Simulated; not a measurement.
Relaxing zirconium (fcc)

All numbers below come from DFT, BLYP, plane waves (420 eV) with PAW, scalar-relativistic. (PAW data from PBE, frozen cores regenerated.)

k-point mesh 12×12×12, Fermi-Dirac smearing 0.1 eV, no spin polarisation. Cell and atoms relax.

Starting structure:

```
Zr
1.0
     0.00000    2.26633    2.26633
     2.26633    0.00000    2.26633
     2.26633    2.26633    0.00000
Zr
1
Cartesian
  0.0000 0.0000 0.0000
```

Question: What cell does the relaxation end in?

Answer: Fm-3m with a = 4.580 Å; 24.02 Å³ per atom against 23.28 at the start (3.2 %).

Question: How much energy does the relaxation gain?

Answer: 6.3 meV per atom.

Path of the relaxation (the plane waves are chosen anew near the end, which can shift the energy a little):

```json
{"step": "0", "E − E(final) (meV/atom)": "6.29", "V (Å³/atom)": "23.281", "P (GPa)": "2.79", "max force (eV/Å)": "0.000"}
{"step": "1", "E − E(final) (meV/atom)": "4.58", "V (Å³/atom)": "24.663", "P (GPa)": "-2.13", "max force (eV/Å)": "0.000"}
{"step": "2", "E − E(final) (meV/atom)": "0.13", "V (Å³/atom)": "24.045", "P (GPa)": "-0.09", "max force (eV/Å)": "0.000"}
{"step": "3", "E − E(final) (meV/atom)": "0.12", "V (Å³/atom)": "24.019", "P (GPa)": "0.00", "max force (eV/Å)": "0.000"}
{"step": "4", "E − E(final) (meV/atom)": "0.00", "V (Å³/atom)": "24.019", "P (GPa)": "0.01", "max force (eV/Å)": "0.000"}
```

Timing: the BLYP relaxation behind this took 3.5 s (wall time) on 2 threads (processor not recorded). The program was a development build.
